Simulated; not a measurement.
Computed with DFT PBE, scalar-relativistic, plane waves, PAW. Settings: cutoff 420 eV, Γ-centred meshes spaced at most about 0.3 Å⁻¹, and about 0.25 Å⁻¹ or finer for metals (2π included), Gaussian smearing. No spin polarisation.

Temperature and zero-point effects are left out.

Two forms of W2Cl were relaxed alike.

A.

```
CELL_PARAMETERS angstrom
3.22922 0.00000 0.00000
-1.61461 2.79658 0.00000
0.00000 0.00000 6.18983
ATOMIC_POSITIONS crystal
W 0.33333 0.66667 0.36858
W 0.66667 0.33333 0.63142
Cl 0.00000 0.00000 0.00000
```

B.

```
CELL_PARAMETERS angstrom
1.58775 0.91669 6.17904
-1.58775 0.91669 6.17904
0.00000 -1.83337 6.17904
ATOMIC_POSITIONS crystal
W 0.78765 0.78765 0.78765
W 0.21235 0.21235 0.21235
Cl 0.00000 0.00000 0.00000
```

Task: Which is lower in energy, and by how much?

Result: B is lower, by 9 meV/atom. A has space group P-3m1 (No. 164), 18.6 Å³/atom and no gap on its mesh; B has space group R-3m (No. 166), 18.0 Å³/atom and no gap. The denser one is the lower, and pressure would at first widen the difference. Even the lower one lies +0.39 eV/atom against the reference forms of the elements (uncorrected), so neither is stable at this level. In A, W has 3 W at 2.47 Å, 3 Cl at 2.95 Å and 6 W at 3.23 Å; Cl has 6 W at 2.95 Å and 6 Cl at 3.23 Å. In B, W has 3 W at 2.50 Å, 3 Cl at 2.90 Å and 6 W at 3.18 Å; Cl has 6 W at 2.90 Å and 6 Cl at 3.18 Å. Both come from invented guesses.

The k mesh leaves some 4 meV/atom of noise in the energy of each metallic cell. These runs have no spin–orbit coupling, which can matter for W. In P-3m1, R-3m an odd number of electrons in the primitive cell allows no gap without spin; a larger cell or a magnetic state could open one. A magnetic state wasn't ruled out in cells without spin, among them P-3m1, R-3m. Cells relaxed within their symmetry can be saddle points.
